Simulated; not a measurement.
Level of theory: DFT PBE, scalar-relativistic, plane waves, PAW. Settings: cutoff 420 eV, Γ-centred meshes spaced at most about 0.3 Å⁻¹, and about 0.25 Å⁻¹ or finer for metals (2π included), Gaussian smearing. Spin is collinear in cells that carry moments; the others ran without spin or lost their moments.

Temperature and zero-point effects are left out.

Question: Which of these relaxed structures of TaNb₃F₂ is the lowest in energy?
1.
(no moments)
```cif
data_structure
_symmetry_space_group_name_H-M 'R-3m:H'
_symmetry_Int_Tables_number 166
_cell_length_a 5.8158
_cell_length_b 5.8158
_cell_length_c 12.8315
_cell_angle_alpha 90.000
_cell_angle_beta 90.000
_cell_angle_gamma 120.000
_cell_volume 375.86
loop_
_atom_site_label
_atom_site_type_symbol
_atom_site_symmetry_multiplicity
_atom_site_Wyckoff_symbol
_atom_site_fract_x
_atom_site_fract_y
_atom_site_fract_z
_atom_site_occupancy
Ta1 Ta 3 a 0.00000 0.00000 0.00000 1
Nb1 Nb 9 d 0.83333 0.16667 0.16667 1
F1 F 6 c 0.33333 0.66667 0.39234 1
```

2.
(parallel moments up to 0.7 μB)
```cif
data_structure
_symmetry_space_group_name_H-M 'P6/mmm'
_symmetry_Int_Tables_number 191
_cell_length_a 4.7087
_cell_length_b 4.7087
_cell_length_c 8.6063
_cell_angle_alpha 90.000
_cell_angle_beta 90.000
_cell_angle_gamma 120.000
_cell_volume 165.26
loop_
_atom_site_label
_atom_site_type_symbol
_atom_site_symmetry_multiplicity
_atom_site_Wyckoff_symbol
_atom_site_fract_x
_atom_site_fract_y
_atom_site_fract_z
_atom_site_occupancy
Nb1 Nb 2 d 0.33333 0.66667 0.50000 1
Nb2 Nb 1 b 0.00000 0.00000 0.50000 1
Ta1 Ta 1 a 0.00000 0.00000 0.00000 1
F1 F 2 e 0.00000 0.00000 0.77859 1
```

3.
(no moments)
```cif
data_structure
_symmetry_space_group_name_H-M 'P-4m2'
_symmetry_Int_Tables_number 115
_cell_length_a 4.4057
_cell_length_b 4.4057
_cell_length_c 5.5754
_cell_angle_alpha 90.000
_cell_angle_beta 90.000
_cell_angle_gamma 90.000
_cell_volume 108.22
loop_
_atom_site_label
_atom_site_type_symbol
_atom_site_symmetry_multiplicity
_atom_site_Wyckoff_symbol
_atom_site_fract_x
_atom_site_fract_y
_atom_site_fract_z
_atom_site_occupancy
Ta1 Ta 1 a 0.00000 0.00000 0.00000 1
Nb1 Nb 2 g 0.00000 0.50000 0.25238 1
Nb2 Nb 1 d 0.00000 0.00000 0.50000 1
F1 F 1 c 0.50000 0.50000 0.50000 1
F2 F 1 b 0.50000 0.50000 0.00000 1
```

Answer: 1. The next of these, cell 3, lies 147 meV/atom higher. Forms: cell 1 R-3m; cell 3 P-4m2; cell 2 P6/mmm. Counting F atoms around Nb and Ta (those within 1.25 times the shortest such distance or 1.15 times the sum of covalent radii; the shortest distance is added where it is long for a bond; a slash parts the counts of unlike sites): cell 1 has Ta 8 from 3.4 Å, Nb 2; cell 3 has Ta 4 from 3.1 Å, Nb 4/4 from 3.1 Å; cell 2 has Ta 2, Nb 2/6 from 3.6 Å. All come from invented guesses. The lowest form computed isn't among them: it has space group P4/mmm (No. 123), 15.9 Å³/atom and lies 188 meV/atom below the best shown. Even the lowest of the cells shown lies +0.06 eV/atom against the elements.

Spin–orbit coupling, which can matter for Ta, is left out. A magnetic state wasn't ruled out in cells without spin, among them R-3m, P-4m2. Another magnetic order may lie lower. Cells relaxed within their symmetry can be saddle points. Some structure types and database cells were kept out of the candidates from the start, so a known form may be missing.
